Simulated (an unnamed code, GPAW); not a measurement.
# 2H-WSe2 under Zr2CO2 MXene, AC: converging a work function, part 2 of 3

Wanted: a convergence study on the slab 2H-WSe2 under Zr2CO2 MXene, AC. Where a layer proves gapped, the work function hangs on where the smearing puts the Fermi level, and the band edges take its place.

GPAW 26.7.0 and the unnamed code; unnamed-code plane waves; layer without images along its normal, relaxation of atoms and in-plane cell, with D3(BJ) dispersion (the session's first sound run).

So far. Step 2 (Relaxing the atoms): The relaxation lowered the energy of the cell by 1.53 eV.

## Step 3: The slab's potential

The work function is the vacuum plateau of the electrostatic potential less the Fermi level; a dipole layer lets the two faces have plateaus of their own.

This step: GPAW, PAW setups; slab in vacuum (GPAW 26.7.0).

The cell differs from the one that the last finished run ended in (c 47.187 → 26.724 Å).

Input file run.py:

```python
import json
import numpy as np
from ase import Atoms
from gpaw import GPAW, PW

slab = Atoms(
    ['Se', 'W', 'Se', 'O', 'Zr', 'C', 'Zr', 'O'],
    positions=[
        [-0.00000, 1.90041, 8.00000],
        [0.00000, -0.00000, 9.68251],
        [-0.00000, 1.90041, 11.35850],
        [-0.00000, -0.00000, 14.10121],
        [-0.00000, 1.90041, 15.01400],
        [1.64580, 0.95020, 16.40684],
        [-0.00000, -0.00000, 17.80039],
        [-0.00000, 1.90041, 18.72451]],
    cell=[[3.2916, 0.0, -0.0], [-1.6458, 2.85061, -0.0], [-0.0, -0.0, 26.7245]],
    pbc=[True, True, False])

slab.calc = GPAW(mode=PW(500), xc='PBE', kpts={'size': (12, 12, 1), 'gamma': True},
                 occupations={'name': 'fermi-dirac', 'width': 0.05}, nbands='140%',
                 convergence={'density': 1e-05}, maxiter=200,
                 poissonsolver={'dipolelayer': 'xy'},
                 symmetry={'tolerance': 1e-3}, txt='slab.txt')
result = {}
energy = slab.get_potential_energy()
fermi = slab.calc.get_fermi_level()
v = slab.calc.get_electrostatic_potential().mean((0, 1)) - fermi
n = slab.calc.get_pseudo_density().mean((0, 1))
L = slab.cell[2, 2]
z = np.arange(len(v)) * L / len(v)
low, high = slab.positions[:, 2].min(), slab.positions[:, 2].max()
below, above = np.interp([low - 5.8, high + 5.8], z, v)
slopes = [np.interp(x, z, np.gradient(v, z)) for x in (low - 5.8, high + 5.8)]
eps = np.array([[slab.calc.get_eigenvalues(k, s) for k in range(len(slab.calc.get_ibz_k_points()))]
                for s in range(slab.calc.get_number_of_spins())]) - fermi
top, bottom = eps[eps < 0].max(), eps[eps > 0].min()
dipole = slab.get_dipole_moment()[2]
print(f'energy {energy:.4f} eV, Fermi level {fermi:.4f} eV, dipole {dipole:.5f} e A')
print(f'potential 5.8 A off the faces, from the Fermi level: lower {below:.4f} eV, upper {above:.4f} eV')
print(f'slope of the potential there: lower {slopes[0]:.5f}, upper {slopes[1]:.5f} eV/A')
print(f'nearest levels on the mesh: {top:.4f} and {bottom:.4f} eV')
print('magnetic moment', round(slab.get_magnetic_moment(), 3))
result.update(energy=energy, fermi=fermi, dipole=dipole, below=below, above=above, slopes=slopes, edges=[top, bottom],
              z=z.tolist(), v=v.tolist(), n=n.tolist(), positions=slab.positions.tolist(),
              forces=slab.get_forces(apply_constraint=False).tolist(), moments=slab.get_magnetic_moments().tolist())
json.dump(result, open('result.json', 'w'))
```

The run is started by

```
$ OMP_NUM_THREADS=1 OPENBLAS_NUM_THREADS=2 python run.py
```

The log of the run:

```text
energy -65.0238 eV, Fermi level 2.0939 eV, dipole -0.01510 e A
potential 5.8 A off the faces, from the Fermi level: lower 4.6384 eV, upper 4.9081 eV
slope of the potential there: lower -0.00172, upper -0.00085 eV/A
nearest levels on the mesh: -0.4507 and 0.4764 eV
magnetic moment 0.0
```

This step gave:

- dipole along the normal: -0.01510 e·Å
- levels nearest the Fermi level on the mesh: -0.4507, 0.4764 eV from the Fermi level
- upper work function: 4.908 eV
- lower work function: 4.638 eV
- upper ionisation energy: 5.359 eV

The electrostatic potential energy of an electron (without an applied field's), less the Fermi level, planar mean oscillates, so the rows of the table below give means over windows of 1 Å about each position, cut where the curve ends. Its maxima inside the range that stand out by 2 % of the span (Å: eV): 8.8: -5.85, 10.6: -5.95, 13.0: 3.87, 15.9: -5.08, 16.9: -5.08. Its minima: 8.0: -21.1, 9.6: -22.1, 11.4: -21.1, 15.0: -21.9, 16.4: -9.55, 17.8: -21.8.

Table of electrostatic potential energy of an electron (without an applied field's), less the Fermi level, planar mean by z; means over each step:

z (Å), electrostatic potential energy of an electron (without an applied field's), less the Fermi level, planar mean (eV) and a bar from the least value:
```
        0        4.7 ##############################
        1        4.6 ##############################
        2        4.6 ##############################
        3        4.6 ##############################
        4        4.6 ##############################
        5        4.6 ##############################
        6        4.4 #############################
        7        0.8 #########################
        8      -15.3 ####
        9      -10.3 ##########
       10      -15.7 ###
       11      -13.2 #######
       12       -5.1 #################
       13        3.3 ############################
       14       -8.1 #############
       15      -18.2 
       16       -7.5 ##############
       17       -8.4 #############
       18      -18.0 
       19       -5.2 #################
       20        4.4 #############################
       21        4.9 ##############################
       22        4.9 ##############################
       23        4.9 ##############################
       24        4.9 ##############################
       25        4.9 ##############################
       26        4.9 ##############################
```

The pseudo valence density, planar mean oscillates, so the rows of the table below give means over windows of 1 Å about each position, cut where the curve ends. Its maxima inside the range that stand out by 2 % of the span (Å: e/Å³): 7.6: 0.386, 9.7: 1.40, 11.8: 0.373, 14.1: 0.893, 15.1: 1.15, 16.4: 0.471, 17.8: 1.16, 18.7: 0.885. Its minima: 8.0: 0.220, 11.5: 0.238, 13.0: 0.0553, 14.5: 0.848, 15.8: 0.426, 17.0: 0.425, 18.3: 0.833.

Table of pseudo valence density, planar mean by z; means over each step:

z (Å), pseudo valence density, planar mean (e/Å³) and a bar:
```
        4       0.00 
        5       0.00 
        6       0.01 
        7       0.16 #####
        8       0.35 ###########
        9       0.64 ###################
       10       0.94 #############################
       11       0.39 ############
       12       0.26 ########
       13       0.09 ###
       14       0.68 #####################
       15       0.96 #############################
       16       0.47 ##############
       17       0.51 ################
       18       0.98 ##############################
       19       0.56 #################
       20       0.03 #
       21       0.00 
       22       0.00
```

Force by atom:

| atom | x (eV/Å) | y (eV/Å) | z (eV/Å) | size |
| --- | --- | --- | --- | --- |
| Se1 | 0.000 | 0.000 | -0.129 | 0.129 |
| W2 | 0.000 | 0.000 | -0.080 | 0.080 |
| Se3 | 0.000 | 0.000 | -0.003 | 0.003 |
| O4 | 0.000 | 0.000 | 0.146 | 0.146 |
| Zr5 | 0.000 | 0.000 | -0.024 | 0.024 |
| C6 | 0.000 | 0.000 | 0.023 | 0.023 |
| Zr7 | 0.000 | 0.000 | 0.162 | 0.162 |
| O8 | 0.000 | 0.000 | -0.089 | 0.089 |

The layer is gapped, so the Fermi level lies somewhere inside the gap, set by smearing and numerics, and these work functions are no property of the material; the band edges below the vacuum level are. The potential is flat to 0.002 eV/Å where it is read, so the vacuum is wide enough. The geometry is the other program's minimum (found with a dispersion term); here the largest force on a free atom is 0.16 eV/Å.

## Step 4: Cutoff 200

The cutoff limits how sharply the smooth valence waves can vary, which tells mostly near the atoms.

Edit run.py of step 3 so:

```diff
@@ -19,3 +19,3 @@
 
-slab.calc = GPAW(mode=PW(500), xc='PBE', kpts={'size': (12, 12, 1), 'gamma': True},
+slab.calc = GPAW(mode=PW(200), xc='PBE', kpts={'size': (12, 12, 1), 'gamma': True},
                  occupations={'name': 'fermi-dirac', 'width': 0.05}, nbands='140%',
```

The log of the run:

```text
energy -15.7410 eV, Fermi level 2.5138 eV, dipole -0.01085 e A
potential 5.8 A off the faces, from the Fermi level: lower 4.3153 eV, upper 4.6672 eV
slope of the potential there: lower 0.00068, upper 0.02116 eV/A
nearest levels on the mesh: -0.4004 and 0.4437 eV
magnetic moment 0.0
```

The run finished. A setting was moved off its sound value on purpose, so it serves as a test and not as the result.

The fault put into the input: a cutoff under that of the base run: the energy of the cell lies 49 eV from the base value, and the gap on the mesh is 0.844 eV against 0.927, and the vacuum potential tilts (ecut = 200).

Side by side:

| quantity | this run | sound run | difference |
| --- | --- | --- | --- |
| dipole along the normal (e·Å) | -0.010845 | -0.015098 | 0.00425 |

## Step 5: Cutoff 300

The cutoff limits how sharply the smooth valence waves can vary, which tells mostly near the atoms.

Edit run.py of step 4 so:

```diff
@@ -19,3 +19,3 @@
 
-slab.calc = GPAW(mode=PW(200), xc='PBE', kpts={'size': (12, 12, 1), 'gamma': True},
+slab.calc = GPAW(mode=PW(300), xc='PBE', kpts={'size': (12, 12, 1), 'gamma': True},
                  occupations={'name': 'fermi-dirac', 'width': 0.05}, nbands='140%',
```

The log of the run:

```text
energy -50.8464 eV, Fermi level 2.1984 eV, dipole -0.01381 e A
potential 5.8 A off the faces, from the Fermi level: lower 4.5565 eV, upper 4.8542 eV
slope of the potential there: lower -0.00002, upper 0.00503 eV/A
nearest levels on the mesh: -0.4637 and 0.5064 eV
magnetic moment 0.0
```

The run finished. A setting was moved off its sound value on purpose, so it serves as a test and not as the result.

The fault put into the input: a cutoff under that of the base run: the energy of the cell lies 14 eV from the base value, and the gap on the mesh is 0.970 eV against 0.927 (ecut = 300).

The two runs compared:

| quantity | this run | sound run | difference |
| --- | --- | --- | --- |
| dipole along the normal (e·Å) | -0.013813 | -0.015098 | 0.00128 |
| upper work function (eV) | 4.8542 | 4.9081 | -0.0538 |
| lower work function (eV) | 4.5565 | 4.6384 | -0.0819 |
| upper ionisation energy (eV) | 5.3180 | 5.3588 | -0.0408 |

One result that differs is the lower work function, 4.56 eV against 4.64 eV.

## Step 6: Cutoff 700: ecut = 700

The cutoff limits how sharply the smooth valence waves can vary, which tells mostly near the atoms.

Edit run.py of step 5 so:

```diff
@@ -19,3 +19,3 @@
 
-slab.calc = GPAW(mode=PW(300), xc='PBE', kpts={'size': (12, 12, 1), 'gamma': True},
+slab.calc = GPAW(mode=PW(700), xc='PBE', kpts={'size': (12, 12, 1), 'gamma': True},
                  occupations={'name': 'fermi-dirac', 'width': 0.05}, nbands='140%',
```

The log of the run:

```text
energy -65.8931 eV, Fermi level 2.0905 eV, dipole -0.01448 e A
potential 5.8 A off the faces, from the Fermi level: lower 4.6370 eV, upper 4.9130 eV
slope of the potential there: lower -0.00030, upper 0.00012 eV/A
nearest levels on the mesh: -0.4466 and 0.4758 eV
magnetic moment 0.0
```

This step gave:

```yaml
dipole_along_the_normal: -0.01448 e·Å
levels_nearest_the_fermi_level_on_the_mesh: -0.4466, 0.4758 eV from the Fermi level
upper_work_function: 4.913 eV
lower_work_function: 4.637 eV
upper_ionisation_energy: 5.360 eV
```

The electrostatic potential energy of an electron (without an applied field's), less the Fermi level, planar mean oscillates, so the rows of the table below give means over windows of 1 Å about each position, cut where the curve ends. Its maxima inside the range that stand out by 2 % of the span (Å: eV): 8.7: -5.87, 10.6: -5.95, 12.9: 3.87, 16.0: -5.16, 16.9: -5.08. Its minima: 8.0: -21.0, 9.7: -22.2, 11.4: -21.1, 15.0: -21.9, 16.4: -9.52, 17.8: -21.9.

Table of electrostatic potential energy of an electron (without an applied field's), less the Fermi level, planar mean by z; means over each step:

| z (Å) | electrostatic potential energy of an electron (without an applied field's), less the Fermi level, planar mean (eV) |
| --- | --- |
| 0 | 4.69 |
| 1 | 4.64 |
| 2 | 4.64 |
| 3 | 4.64 |
| 4 | 4.64 |
| 5 | 4.63 |
| 6 | 4.44 |
| 7 | 0.832 |
| 8 | -15.3 |
| 9 | -10.4 |
| 10 | -15.7 |
| 11 | -13.2 |
| 12 | -5.06 |
| 13 | 3.36 |
| 14 | -8.16 |
| 15 | -18.2 |
| 16 | -7.50 |
| 17 | -8.42 |
| 18 | -18.0 |
| 19 | -5.13 |
| 20 | 4.44 |
| 21 | 4.90 |
| 22 | 4.91 |
| 23 | 4.91 |
| 24 | 4.91 |
| 25 | 4.91 |
| 26 | 4.91 |

The pseudo valence density, planar mean by z:

| z (Å) | pseudo valence density, planar mean (e/Å³) |
| --- | --- |
| 4.5 | 8.3e-5 |
| 5.0 | 3.5e-4 |
| 5.5 | 0.00153 |
| 6.0 | 0.00678 |
| 6.5 | 0.0308 |
| 7.0 | 0.130 |
| 7.5 | 0.361 |
| 8.0 | 0.236 |
| 8.5 | 0.474 |
| 9.0 | 0.499 |
| 9.5 | 1.22 |
| 10.0 | 0.961 |
| 10.5 | 0.453 |
| 11.0 | 0.458 |
| 11.5 | 0.269 |
| 12.0 | 0.298 |
| 12.5 | 0.0963 |
| 13.0 | 0.0582 |
| 13.5 | 0.230 |
| 14.0 | 0.815 |
| 14.5 | 0.853 |
| 15.0 | 1.16 |
| 15.5 | 0.590 |
| 16.0 | 0.440 |
| 16.5 | 0.469 |
| 17.0 | 0.428 |
| 17.5 | 0.829 |
| 18.0 | 1.07 |
| 18.5 | 0.862 |
| 19.0 | 0.597 |
| 19.5 | 0.122 |
| 20.0 | 0.0197 |
| 20.5 | 0.00341 |
| 21.0 | 6.3e-4 |
| 21.5 | 1.2e-4 |

Force by atom:

| atom | x (eV/Å) | y (eV/Å) | z (eV/Å) | size |
| --- | --- | --- | --- | --- |
| Se1 | 0.000 | 0.000 | -0.128 | 0.128 |
| W2 | 0.000 | 0.000 | -0.081 | 0.081 |
| Se3 | 0.000 | 0.000 | -0.005 | 0.005 |
| O4 | 0.000 | 0.000 | 0.116 | 0.116 |
| Zr5 | 0.000 | 0.000 | -0.022 | 0.022 |
| C6 | 0.000 | 0.000 | 0.022 | 0.022 |
| Zr7 | 0.000 | 0.000 | 0.161 | 0.161 |
| O8 | 0.000 | 0.000 | -0.058 | 0.058 |

The highest filled level lies 0.447 eV under the Fermi level, so the ionisation energy from the upper face is 4.913 + 0.447 = 5.360 eV, against 5.359 eV in the base run.

## Step 7: K mesh 4×4

The mesh in the plane samples the bands: a metal's Fermi level needs it dense, and band edges must lie on it.

Edit run.py of step 6 so:

```diff
@@ -19,3 +19,3 @@
 
-slab.calc = GPAW(mode=PW(700), xc='PBE', kpts={'size': (12, 12, 1), 'gamma': True},
+slab.calc = GPAW(mode=PW(500), xc='PBE', kpts={'size': (4, 4, 1), 'gamma': True},
                  occupations={'name': 'fermi-dirac', 'width': 0.05}, nbands='140%',
```

The log of the run:

```text
energy -65.0009 eV, Fermi level 2.1179 eV, dipole -0.01551 e A
potential 5.8 A off the faces, from the Fermi level: lower 4.5949 eV, upper 4.8728 eV
slope of the potential there: lower -0.00170, upper -0.00084 eV/A
nearest levels on the mesh: -0.4501 and 0.4703 eV
magnetic moment 0.0
```

The run finished with changed settings (kpts = [4, 4]); it serves as a test.

The two runs compared:

| quantity | this run | sound run | difference |
| --- | --- | --- | --- |
| dipole along the normal (e·Å) | -0.015514 | -0.015098 | -4.2e-4 |
| upper work function (eV) | 4.8728 | 4.9081 | -0.0353 |
| lower work function (eV) | 4.5949 | 4.6384 | -0.0435 |
| upper ionisation energy (eV) | 5.3229 | 5.3588 | -0.0359 |

The two runs differ clearly in the lower work function: 4.59 eV against 4.64 eV.

## Step 8: K mesh 7×7

The mesh in the plane samples the bands: a metal's Fermi level needs it dense, and band edges must lie on it.

Edit run.py of step 7 so:

```diff
@@ -19,3 +19,3 @@
 
-slab.calc = GPAW(mode=PW(500), xc='PBE', kpts={'size': (4, 4, 1), 'gamma': True},
+slab.calc = GPAW(mode=PW(500), xc='PBE', kpts={'size': (7, 7, 1), 'gamma': True},
                  occupations={'name': 'fermi-dirac', 'width': 0.05}, nbands='140%',
```

The log of the run:

```text
energy -65.0225 eV, Fermi level 2.0870 eV, dipole -0.01510 e A
potential 5.8 A off the faces, from the Fermi level: lower 4.6446 eV, upper 4.9143 eV
slope of the potential there: lower -0.00172, upper -0.00085 eV/A
nearest levels on the mesh: -0.4699 and 0.5229 eV
magnetic moment 0.0
```

The run finished with changed settings (kpts = [7, 7]); it serves as a test.

Side by side:

| quantity | this run | sound run | difference |
| --- | --- | --- | --- |
| dipole along the normal (e·Å) | -0.015101 | -0.015098 | -3.6e-6 |
| upper work function (eV) | 4.9143 | 4.9081 | 0.00628 |
| lower work function (eV) | 4.6446 | 4.6384 | 0.00622 |
| upper ionisation energy (eV) | 5.3842 | 5.3588 | 0.0254 |

## Step 9: K mesh 18×18: kpts = [18, 18]

The mesh in the plane samples the bands: a metal's Fermi level needs it dense, and band edges must lie on it.

Edit run.py of step 8 so:

```diff
@@ -19,3 +19,3 @@
 
-slab.calc = GPAW(mode=PW(500), xc='PBE', kpts={'size': (7, 7, 1), 'gamma': True},
+slab.calc = GPAW(mode=PW(500), xc='PBE', kpts={'size': (18, 18, 1), 'gamma': True},
                  occupations={'name': 'fermi-dirac', 'width': 0.05}, nbands='140%',
```

The log of the run:

```text
energy -65.0265 eV, Fermi level 2.0896 eV, dipole -0.01505 e A
potential 5.8 A off the faces, from the Fermi level: lower 4.6432 eV, upper 4.9119 eV
slope of the potential there: lower -0.00171, upper -0.00085 eV/A
nearest levels on the mesh: -0.4461 and 0.4803 eV
magnetic moment 0.0
```

Numbers from this step:

| Item | Value |
| --- | --- |
| dipole along the normal | -0.01505 e·Å |
| levels nearest the Fermi level on the mesh | -0.4461, 0.4803 eV from the Fermi level |
| upper work function | 4.912 eV |
| lower work function | 4.643 eV |
| upper ionisation energy | 5.358 eV |

The electrostatic potential energy of an electron (without an applied field's), less the Fermi level, planar mean oscillates, so the rows of the table below give means over windows of 1 Å about each position, cut where the curve ends. Its maxima inside the range that stand out by 2 % of the span (Å: eV): 8.8: -5.85, 10.6: -5.95, 13.0: 3.88, 15.9: -5.08, 16.9: -5.08. Its minima: 8.0: -21.1, 9.6: -22.1, 11.4: -21.1, 15.0: -21.9, 16.4: -9.55, 17.8: -21.8.

Table of electrostatic potential energy of an electron (without an applied field's), less the Fermi level, planar mean by z; means over each step:

| z (Å) | electrostatic potential energy of an electron (without an applied field's), less the Fermi level, planar mean (eV) |
| --- | --- |
| 0 | 4.70 |
| 1 | 4.64 |
| 2 | 4.64 |
| 3 | 4.64 |
| 4 | 4.64 |
| 5 | 4.63 |
| 6 | 4.44 |
| 7 | 0.820 |
| 8 | -15.3 |
| 9 | -10.3 |
| 10 | -15.7 |
| 11 | -13.2 |
| 12 | -5.05 |
| 13 | 3.35 |
| 14 | -8.12 |
| 15 | -18.2 |
| 16 | -7.50 |
| 17 | -8.44 |
| 18 | -18.0 |
| 19 | -5.15 |
| 20 | 4.44 |
| 21 | 4.90 |
| 22 | 4.91 |
| 23 | 4.91 |
| 24 | 4.91 |
| 25 | 4.91 |
| 26 | 4.91 |

The highest filled level lies 0.446 eV under the Fermi level, so the ionisation energy from the upper face is 4.912 + 0.446 = 5.358 eV, against 5.359 eV in the base run.

(Continued in part 3 of 3.)

[Logs are printed without paths, hosts, clocks, repeated set-up lines and the standing remarks that a program may print on its own settings, such as how far it seeks lower states.]

[Hosts, paths, dates, database ids (printed as entryN), source tags and the programs' standing remarks are cut or masked in the printed files.]
